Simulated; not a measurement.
**Ni, simple cubic: geometry optimisation**

Theory: DFT, revPBE, plane waves (420 eV) with PAW, scalar-relativistic. (PAW data from PBE, frozen cores regenerated.)

k-point mesh 12×12×12, Fermi-Dirac smearing 0.05 eV, starting moments 0.80, -0.80 μB. Cell and atoms relax.

Starting structure:

```
CELL_PARAMETERS angstrom
0.00000 2.27759 2.27759
2.27759 0.00000 2.27759
2.27759 2.27759 0.00000
ATOMIC_POSITIONS crystal
Ni 0.00000 0.00000 0.00000
Ni 0.50000 0.50000 0.50000
```

Problem. The pressure at the start is 13.9 GPa. By how much does the volume change?

Solution. From 11.81 to 12.85 Å³ per atom, 8.7 %. The final cell has a = 2.342 Å.

Problem. How much energy does the relaxation gain?

Solution. 41.3 meV per atom.

Path of the relaxation (the plane waves are chosen anew near the end, which can shift the energy a little):

| step | E − E(final) (meV/atom) | V (Å³/atom) | P (GPa) | max force (eV/Å) |
| --- | --- | --- | --- | --- |
| 0 | 41.32 | 11.815 | 13.94 | 0.000 |
| 1 | 11.80 | 12.279 | 6.88 | 0.000 |
| 2 | 0.57 | 12.767 | 0.88 | 0.000 |
| 3 | 0.39 | 12.848 | 0.00 | 0.000 |
| 4 | 0.00 | 12.848 | -0.03 | 0.000 |

Problem. Which magnetic state does it end in?

Solution. non-magnetic.

Run time: the revPBE relaxation behind this (2 atoms in its input) took 13 s of wall time on 2 threads (processor not recorded). The program was a development build.
